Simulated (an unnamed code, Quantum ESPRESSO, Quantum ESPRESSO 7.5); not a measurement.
**Band line-up of the BeTe/GaP(110) superlattice, 5 + 5 layers, a = 5.473 Å**

How do the band edges meet in the BeTe/GaP(110) superlattice, 5 + 5 layers, a = 5.473 Å?

Calculated with Quantum ESPRESSO 7.5; plane-wave DFT, LDA, GBRV ultrasoft pseudopotentials (cross-check by the unnamed code with PAW datasets).

Most raw output is cut from this account.

## Step 1: Starting point

The cell holds 20 atoms: 5 Be, 5 Te, 5 Ga and 5 P. Cell: a = 5.473 Å, b = 3.870 Å, c = 19.350 Å, α = 90.0°, β = 90.0°, γ = 90.0°. Regions: BeTe, 10 atoms (5 Be and 5 Te); GaP, 10 atoms (5 Ga and 5 P). The structure's axis is c.

## Step 2: The superlattice in the unnamed code, atoms held

The atoms stay on the ideal cubic sites, so that each half of the superlattice is the very crystal whose bulk edges are computed below.

Input file input.yaml:

```yaml
crystal:
  lattice:
    - [5.473, 0.0, 0.0]
    - [0.0, 3.8699954134, 0.0]
    - [0.0, 0.0, 19.3499770672]
  atoms:
    - { symbol: Be, position: [0.0, 0.0, 0.0] }
    - { symbol: Te, position: [0.25, 0.5, 0.0] }
    - { symbol: Be, position: [0.5, 0.5, 0.1] }
    - { symbol: Te, position: [0.75, 0.0, 0.1] }
    - { symbol: Be, position: [0.0, 0.0, 0.2] }
    - { symbol: Te, position: [0.25, 0.5, 0.2] }
    - { symbol: Be, position: [0.5, 0.5, 0.3] }
    - { symbol: Te, position: [0.75, 0.0, 0.3] }
    - { symbol: Be, position: [0.0, 0.0, 0.4] }
    - { symbol: Te, position: [0.25, 0.5, 0.4] }
    - { symbol: Ga, position: [0.5, 0.5, 0.5] }
    - { symbol: P, position: [0.75, 0.0, 0.5] }
    - { symbol: Ga, position: [0.0, 0.0, 0.6] }
    - { symbol: P, position: [0.25, 0.5, 0.6] }
    - { symbol: Ga, position: [0.5, 0.5, 0.7] }
    - { symbol: P, position: [0.75, 0.0, 0.7] }
    - { symbol: Ga, position: [0.0, 0.0, 0.8] }
    - { symbol: P, position: [0.25, 0.5, 0.8] }
    - { symbol: Ga, position: [0.5, 0.5, 0.9] }
    - { symbol: P, position: [0.75, 0.0, 0.9] }
kpoints:
  mp_grid: { grid: [6, 8, 1] }
hamiltonian:
  xc: lda
scf:
  occupations: { method: fermi_dirac, width: 0.02 }
  convergence: { dr2_threshold: 1.0e-08 }
output:
  eigenvalues: true
  write_potential: true
  write_density: true
  volumetric_format: npy
checkpoint:
  write: relax.run
  compress: false
  write_wavefunctions: false
```

The run is started by

```sh
dft run input.yaml --threads 4 --pin off --max-ram 8192MiB --backend cpu --events-out ev --progress --plain --runs-dir out
```

Wall time 38 s (4 threads of Arm Neoverse V1, shared host); peak memory 1.6 GiB; 2.5 min of CPU time.

Read from the output:

* free energy: -56748.3091 eV
* Fermi energy: 8.396 eV
* gap by band count: 1.385 eV
* symmetry operations: 4

## Step 3: SCF with pw.x of bulk BeTe

Each bulk is run alone at the common lattice constant, to place its band edges against its own mean potential.

Level of this step: plane-wave DFT, LDA, GBRV ultrasoft pseudopotentials (Quantum ESPRESSO 7.5).

System of this step: BeTe, zinc blende at a = 5.473 Å. The structure is cubic, space group F-43m (No. 216). Conventional cell: a = 5.473 Å, b = 5.473 Å, c = 5.473 Å, α = 90.00°, β = 90.00°, γ = 90.00°. Be has 4 Te at 2.37 Å nearest. Nearest to Te lie 4 Be at 2.37 Å. Farther neighbours and most contacts between anions are not listed.

Input file a.in:

```
&control
  prefix = 'a'
  outdir = './out'
  pseudo_dir = './pseudo'
  calculation = 'scf'
  tprnfor = .true.
/
&system
  ibrav = 0
  nat = 4
  ntyp = 2
  ecutwfc = 40
  ecutrho = 200
  occupations = 'smearing'
  smearing = 'fd'
  degauss = 0.002
/
&electrons
  conv_thr = 1e-07
  mixing_beta = 0.5
  electron_maxstep = 120
/
ATOMIC_SPECIES
  Be  9.0122  be_lda_v1.4.uspp.F.UPF
  Te  127.6000  te_lda_v1.uspp.F.UPF
CELL_PARAMETERS angstrom
  5.47300000000000 0.00000000000000 0.00000000000000
  0.00000000000000 3.86999541343397 0.00000000000000
  0.00000000000000 0.00000000000000 3.86999541343397
ATOMIC_POSITIONS crystal
  Be  0.000000000000 0.000000000000 0.000000000000
  Te  0.250000000000 0.500000000000 0.000000000000
  Be  0.500000000000 0.500000000000 0.500000000000
  Te  0.750000000000 0.000000000000 0.500000000000
K_POINTS automatic
  6 8 8 0 0 0
```

The run is started by

```sh
OMP_NUM_THREADS=1 mpirun -n 4 pw.x -nk 4 -in a.in > a.out
```

Numbers from this step:

```
free energy  : -1485.3716 eV
Fermi energy : 6.743 eV
```

The run needed 7 iterations to bring the estimated error under 1e-07 Ry.

## Step 4: Bands along a path of bulk BeTe

The density is frozen and the levels are solved along a path.

a.bands.in is the input of step 3 with these lines changed:

```diff
@@ -1,7 +1,6 @@
 &control
-  prefix = 'a'
+  prefix = 'a.bands'
   outdir = './out'
   pseudo_dir = './pseudo'
-  calculation = 'scf'
-  tprnfor = .true.
+  calculation = 'bands'
 /
@@ -16,2 +15,3 @@
   degauss = 0.002
+  nbnd = 18
 /
@@ -34,3 +34,9 @@
   Te  0.750000000000 0.000000000000 0.500000000000
-K_POINTS automatic
-  6 8 8 0 0 0
+K_POINTS crystal_b
+6
+  0.0000000000 0.0000000000 0.0000000000 20
+  1.0000000000 0.0000000000 0.0000000000 1
+  0.0000000000 0.0000000000 0.0000000000 20
+  0.5000000000 0.0000000000 0.5000000000 1
+  0.0000000000 0.0000000000 0.0000000000 20
+  0.0000000000 0.5000000000 0.5000000000 1
```

The run is started by

```sh
cp -r out/a.save out/a.bands.save
cp out/a.xml out/a.bands.xml
OMP_NUM_THREADS=1 mpirun -n 4 pw.x -nk 4 -in a.bands.in > a.bands.out
```

Read from the output:

- valence top, on the run's zero: 6.191 eV
- conduction bottom, on the run's zero: 7.811 eV
- gap by band count: 1.620 eV

Band numbers count within the set of bands kept for display; the cell holds two formula units, so the X point along 001 folds onto the zone centre. The electronic bands at the labelled points (eV, zero at the Fermi level, which the smearing puts inside the gap; v1 is the highest filled band, c1 the lowest empty one):

| point | v4 | v3 | v2 | v1 | c1 | c2 | c3 | c4 |
| --- | --- | --- | --- | --- | --- | --- | --- | --- |
| L | -1.81 | -1.81 | -1.81 | -1.81 | 2.73 | 2.73 | 3.95 | 3.95 |
| halfway | -3.87 | -2.81 | -1.31 | -1.31 | 2.22 | 2.93 | 3.95 | 3.95 |
| Γ | -3.50 | -0.55 | -0.55 | -0.55 | 1.07 | 1.92 | 2.98 | 2.98 |
| halfway | -4.20 | -3.61 | -2.45 | -2.45 | 1.86 | 3.84 | 4.70 | 4.92 |
| X | -3.50 | -3.50 | -3.50 | -3.50 | 1.07 | 1.07 | 1.92 | 1.92 |

## Step 5: Potential by pp.x of bulk BeTe

plot_num = 11 writes the bare and Hartree potential, whose mean serves as the common reference.

Input file a.pot.in:

```
&inputpp
  prefix = 'a'
  outdir = './out'
  filplot = 'a.pot.dat'
  plot_num = 11
/
```

The run is started by

```sh
OMP_NUM_THREADS=1 mpirun -n 4 pp.x -in a.pot.in > a.pot.out
```

Electrostatic potential energy of an electron; zero at the Fermi level, which the smearing puts inside the gap. The potential energy, planar mean by z:

| z (Å) | potential energy, planar mean (eV) |
| --- | --- |
| 0.00 | 9.88 |
| 0.11 | 9.57 |
| 0.21 | 8.67 |
| 0.32 | 7.32 |
| 0.43 | 5.70 |
| 0.54 | 3.95 |
| 0.64 | 2.25 |
| 0.75 | 0.805 |
| 0.86 | -0.237 |
| 0.97 | -0.651 |
| 1.07 | -0.237 |
| 1.18 | 0.805 |
| 1.29 | 2.25 |
| 1.40 | 3.95 |
| 1.50 | 5.70 |
| 1.61 | 7.32 |
| 1.72 | 8.67 |
| 1.83 | 9.57 |
| 1.94 | 9.88 |
| 2.04 | 9.57 |
| 2.15 | 8.67 |
| 2.26 | 7.32 |
| 2.37 | 5.70 |
| 2.47 | 3.95 |
| 2.58 | 2.25 |
| 2.69 | 0.805 |
| 2.79 | -0.237 |
| 2.90 | -0.651 |
| 3.01 | -0.237 |
| 3.12 | 0.805 |
| 3.23 | 2.25 |
| 3.33 | 3.95 |
| 3.44 | 5.70 |
| 3.55 | 7.32 |
| 3.65 | 8.67 |
| 3.76 | 9.57 |

## Step 6: Planar and running averages of bulk BeTe

A running mean over one period damps the atomic wiggles and leaves the mean of this pseudopotential's potential.

Input file a.avg.in:

```
1
a.pot.dat
1.0
40
3
7.3132314349
```

The run is started by

```sh
OMP_NUM_THREADS=1 average.x < a.avg.in > a.avg.out
```

This step gave:

| Item | Value |
| --- | --- |
| average.x's running mean over the crystal, on the run's own zero | 11.48 eV |
| mean potential by an exact Fourier window over the crystal, on the run's own zero | 11.48 eV |

Electrostatic potential energy of an electron; zero at the Fermi level, which the smearing puts inside the gap; window 3.8700 Å. The potential energy, running mean stays at 4.74 eV for z from 0 to 3.77 Å.

## Step 7: Self-consistent run of bulk GaP

System of this step: GaP, zinc blende at a = 5.473 Å. Symmetry: F-43m, No. 216, cubic system. The conventional cell has a = 5.473 Å, b = 5.473 Å, c = 5.473 Å, α = 90.00°, β = 90.00°, γ = 90.00°. Ga has 4 P at 2.37 Å nearest. Nearest to P lie 4 Ga at 2.37 Å. Farther neighbours are not listed.

Input file b.in:

```
&control
  prefix = 'b'
  outdir = './out'
  pseudo_dir = './pseudo'
  calculation = 'scf'
  tprnfor = .true.
/
&system
  ibrav = 0
  nat = 4
  ntyp = 2
  ecutwfc = 40
  ecutrho = 200
  occupations = 'smearing'
  smearing = 'fd'
  degauss = 0.002
/
&electrons
  conv_thr = 1e-07
  mixing_beta = 0.5
  electron_maxstep = 120
/
ATOMIC_SPECIES
  Ga  69.7230  ga_lda_v1.4.uspp.F.UPF
  P   30.9738  p_lda_v1.5.uspp.F.UPF
CELL_PARAMETERS angstrom
  5.47300000000000 0.00000000000000 0.00000000000000
  0.00000000000000 3.86999541343397 0.00000000000000
  0.00000000000000 0.00000000000000 3.86999541343397
ATOMIC_POSITIONS crystal
  Ga  0.000000000000 0.000000000000 0.000000000000
  P   0.250000000000 0.500000000000 0.000000000000
  Ga  0.500000000000 0.500000000000 0.500000000000
  P   0.750000000000 0.000000000000 0.500000000000
K_POINTS automatic
  6 8 8 0 0 0
```

The run is started by

```sh
OMP_NUM_THREADS=1 mpirun -n 4 pw.x -nk 4 -in b.in > b.out
```

Read from the output:

```
free energy  : -11717.0036 eV
Fermi energy : 8.128 eV
```

## Step 8: Band structure of bulk GaP

b.bands.in is the input of step 7 with these lines changed:

```diff
@@ -1,7 +1,6 @@
 &control
-  prefix = 'b'
+  prefix = 'b.bands'
   outdir = './out'
   pseudo_dir = './pseudo'
-  calculation = 'scf'
-  tprnfor = .true.
+  calculation = 'bands'
 /
@@ -16,2 +15,3 @@
   degauss = 0.002
+  nbnd = 32
 /
@@ -34,3 +34,9 @@
   P   0.750000000000 0.000000000000 0.500000000000
-K_POINTS automatic
-  6 8 8 0 0 0
+K_POINTS crystal_b
+6
+  0.0000000000 0.0000000000 0.0000000000 20
+  1.0000000000 0.0000000000 0.0000000000 1
+  0.0000000000 0.0000000000 0.0000000000 20
+  0.5000000000 0.0000000000 0.5000000000 1
+  0.0000000000 0.0000000000 0.0000000000 20
+  0.0000000000 0.5000000000 0.5000000000 1
```

The run is started by

```sh
cp -r out/b.save out/b.bands.save
cp out/b.xml out/b.bands.xml
OMP_NUM_THREADS=1 mpirun -n 4 pw.x -nk 4 -in b.bands.in > b.bands.out
```

This step gave:

| Property | Result |
| --- | --- |
| valence top, on the run's zero | 7.317 eV |
| conduction bottom, on the run's zero | 8.775 eV |
| gap by band count | 1.458 eV |

Band numbers count within the set of bands kept for display; the cell holds two formula units, so the X point along 001 folds onto the zone centre. Electronic bands along the path, in eV, zero at the Fermi level, which the smearing puts inside the gap; v1 is the highest filled band, c1 the lowest empty one:

| point | v4 | v3 | v2 | v1 | c1 | c2 | c3 | c4 |
| --- | --- | --- | --- | --- | --- | --- | --- | --- |
| L | -1.92 | -1.92 | -1.92 | -1.92 | 0.65 | 0.65 | 3.82 | 3.82 |
| halfway | -4.05 | -2.83 | -1.47 | -1.47 | 1.13 | 1.51 | 3.83 | 3.83 |
| Γ | -3.48 | -0.81 | -0.81 | -0.81 | 0.69 | 0.71 | 0.88 | 2.98 |
| halfway | -4.37 | -4.22 | -2.49 | -2.48 | 1.24 | 2.73 | 3.77 | 3.89 |
| X | -3.48 | -3.48 | -3.48 | -3.48 | 0.71 | 0.71 | 0.88 | 0.88 |

## Step 9: Potential by pp.x of bulk GaP

Input file b.pot.in:

```
&inputpp
  prefix = 'b'
  outdir = './out'
  filplot = 'b.pot.dat'
  plot_num = 11
/
```

The run is started by

```sh
OMP_NUM_THREADS=1 mpirun -n 4 pp.x -in b.pot.in > b.pot.out
```

## Step 10: Macroscopic average of bulk GaP

Input file b.avg.in:

```
1
b.pot.dat
1.0
40
3
7.3132314349
```

The run is started by

```sh
OMP_NUM_THREADS=1 average.x < b.avg.in > b.avg.out
```

Numbers from this step:

| Item | Value |
| --- | --- |
| average.x's running mean over the crystal, on the run's own zero | 2.954 eV |
| mean potential by an exact Fourier window over the crystal, on the run's own zero | 2.954 eV |

## Step 11: SCF with pw.x of the superlattice

The superlattice gives the step of the mean potential between the two crystals; (110) layers are neutral, so no field builds up.

System of this step: BeTe/GaP(110) superlattice, 5 + 5 layers, a = 5.473 Å. The cell holds 20 atoms: 5 Be, 5 Te, 5 Ga and 5 P. Cell: a = 5.473 Å, b = 3.870 Å, c = 19.350 Å, α = 90.0°, β = 90.0°, γ = 90.0°. Regions: BeTe, 10 atoms (5 Be and 5 Te); GaP, 10 atoms (5 Ga and 5 P). The structure's axis is c.

Input file ab.in:

```
&control
  prefix = 'ab'
  outdir = './out'
  pseudo_dir = './pseudo'
  calculation = 'scf'
  tprnfor = .true.
/
&system
  ibrav = 0
  nat = 20
  ntyp = 4
  ecutwfc = 40
  ecutrho = 200
  occupations = 'smearing'
  smearing = 'fd'
  degauss = 0.002
/
&electrons
  conv_thr = 1e-07
  mixing_beta = 0.5
  electron_maxstep = 120
/
ATOMIC_SPECIES
  Be  9.0122  be_lda_v1.4.uspp.F.UPF
  Te  127.6000  te_lda_v1.uspp.F.UPF
  Ga  69.7230  ga_lda_v1.4.uspp.F.UPF
  P   30.9738  p_lda_v1.5.uspp.F.UPF
CELL_PARAMETERS angstrom
  5.47300000000000 0.00000000000000 0.00000000000000
  0.00000000000000 3.86999541340000 0.00000000000000
  0.00000000000000 0.00000000000000 19.34997706720000
ATOMIC_POSITIONS crystal
  Be  0.000000000000 0.000000000000 0.000000000000
  Te  0.250000000000 0.500000000000 0.000000000000
  Be  0.500000000000 0.500000000000 0.100000000000
  Te  0.750000000000 0.000000000000 0.100000000000
  Be  0.000000000000 0.000000000000 0.200000000000
  Te  0.250000000000 0.500000000000 0.200000000000
  Be  0.500000000000 0.500000000000 0.300000000000
  Te  0.750000000000 0.000000000000 0.300000000000
  Be  0.000000000000 0.000000000000 0.400000000000
  Te  0.250000000000 0.500000000000 0.400000000000
  Ga  0.500000000000 0.500000000000 0.500000000000
  P   0.750000000000 0.000000000000 0.500000000000
  Ga  0.000000000000 0.000000000000 0.600000000000
  P   0.250000000000 0.500000000000 0.600000000000
  Ga  0.500000000000 0.500000000000 0.700000000000
  P   0.750000000000 0.000000000000 0.700000000000
  Ga  0.000000000000 0.000000000000 0.800000000000
  P   0.250000000000 0.500000000000 0.800000000000
  Ga  0.500000000000 0.500000000000 0.900000000000
  P   0.750000000000 0.000000000000 0.900000000000
K_POINTS automatic
  6 8 1 0 0 0
```

The run is started by

```sh
OMP_NUM_THREADS=1 mpirun -n 4 pw.x -nk 2 -in ab.in > ab.out
```

This step gave:

* free energy: -33004.8207 eV
* Fermi energy: 7.575 eV

The run needed 23 iterations to bring the estimated error under 1e-07 Ry; the largest force on any atom, held or free, is 3.17 eV/Å.

## Step 12: Potential by pp.x of the superlattice

Input file ab.pot.in:

```
&inputpp
  prefix = 'ab'
  outdir = './out'
  filplot = 'ab.pot.dat'
  plot_num = 11
/
```

The run is started by

```sh
OMP_NUM_THREADS=1 mpirun -n 4 pp.x -in ab.pot.in > ab.pot.out
```

Electrostatic potential energy in the ca plane at fractional y = 0.000, with atoms of Be and Te and P and Ga within 0.2 Å of it. With pseudopotentials it is smooth inside the atoms' cores, unlike the true potential.

Ten even steps from '0' (-58 eV) to '9' (89 eV), each cell a mean:
```
22333333322223333333222333333320002333333200
23335764333333467633323333222332123322233321
33359997333333699963333331001333333310013333
43369998334433899973344431000234443300003344
43359997334433699963344431001334443310013444
44335764334443367533444433223344444332233444
44433333344443333334444443333444444433334444
44443334444444433344444444444444444444444444
44444444444444444444444444444444444444444444
44444444444444444444444444444444444444444444
44444444444444444444444444444444444444444444
33444444443334444444333444444443333444444333
33344444333333444443333334444332223344443322
22334444332233444433222334444321012344443200
32333333322223333333222234444320001334433100
```
Columns run along c (16.0 Å, from fractional 0.00 to 0.83 of the cell; values clipped at the 3rd and 97th percentile), rows up along a (5.5 Å). Atoms in or near the plane, at fractional coordinates: Be at (0.00, 0.00), Te at (0.10, 0.75), Be at (0.20, 0.00), Te at (0.30, 0.75), Be at (0.40, 0.00), P at (0.50, 0.75), Ga at (0.60, 0.00), P at (0.70, 0.75), Ga at (0.80, 0.00).

## Step 13: Macroscopic average of the superlattice

Input file ab.avg.in:

```
1
ab.pot.dat
1.0
200
3
7.3132314349
```

The run is started by

```sh
OMP_NUM_THREADS=1 average.x < ab.avg.in > ab.avg.out
```

This step gave:

- average.x's running mean in the BeTe layers, on the run's own zero: 11.78 eV
- slope of the running mean in the BeTe layers: -8.66e-6 eV/Å
- mean potential by an exact Fourier window in the BeTe layers, on the run's own zero: 11.78 eV
- average.x's running mean in the GaP layers, on the run's own zero: 2.664 eV
- slope of the running mean in the GaP layers: 4.11e-4 eV/Å
- mean potential by an exact Fourier window in the GaP layers, on the run's own zero: 2.664 eV

Electrostatic potential energy of an electron; zero at the Fermi level; window 3.8700 Å. Potential energy, running mean against z:

z (Å), potential energy, running mean (eV) and a bar from the least value:
```
      0.0       1.98 ######################
      0.5       4.03 #############################
      1.0       4.41 ##############################
      1.5       4.20 #############################
      2.0       4.08 #############################
      2.5       4.24 #############################
      3.0       4.34 ##############################
      3.5       4.16 #############################
      4.0       4.09 #############################
      4.5       4.27 ##############################
      5.0       4.32 ##############################
      5.5       4.13 #############################
      6.0       4.11 #############################
      6.5       4.32 ##############################
      7.0       4.37 ##############################
      7.5       3.14 ##########################
      8.0       0.73 ##################
      8.5      -0.37 ###############
      9.0      -0.41 ###############
      9.5      -1.84 ##########
     10.0      -4.22 ###
     10.5      -5.12 
     11.0      -5.01 
     11.5      -4.80 #
     12.0      -4.87 #
     12.5      -5.03 
     13.0      -4.94 #
     13.5      -4.79 #
     14.0      -4.90 #
     14.5      -5.03 
     15.0      -4.91 #
     15.5      -4.79 #
     16.0      -4.96 #
     16.5      -5.12 
     17.0      -4.53 ##
     17.5      -2.28 #########
     18.0      -0.52 ##############
     18.5      -0.38 ###############
     19.0       0.38 #################
```

(Part 1 of 2 ends here.)

[Logs are printed without paths, hosts, clocks, repeated set-up lines and the standing remarks that a program may print on its own settings, such as how far it seeks lower states.]

[Hosts, paths, dates, database ids (printed as entryN), source tags and the programs' standing remarks are cut or masked in the printed files.]

[Maps of the electrostatic potential energy from the unnamed code leave out the sawtooth potential of an applied field or a dipole correction, so their vacuum need not be flat; planar profiles and work functions include it.]
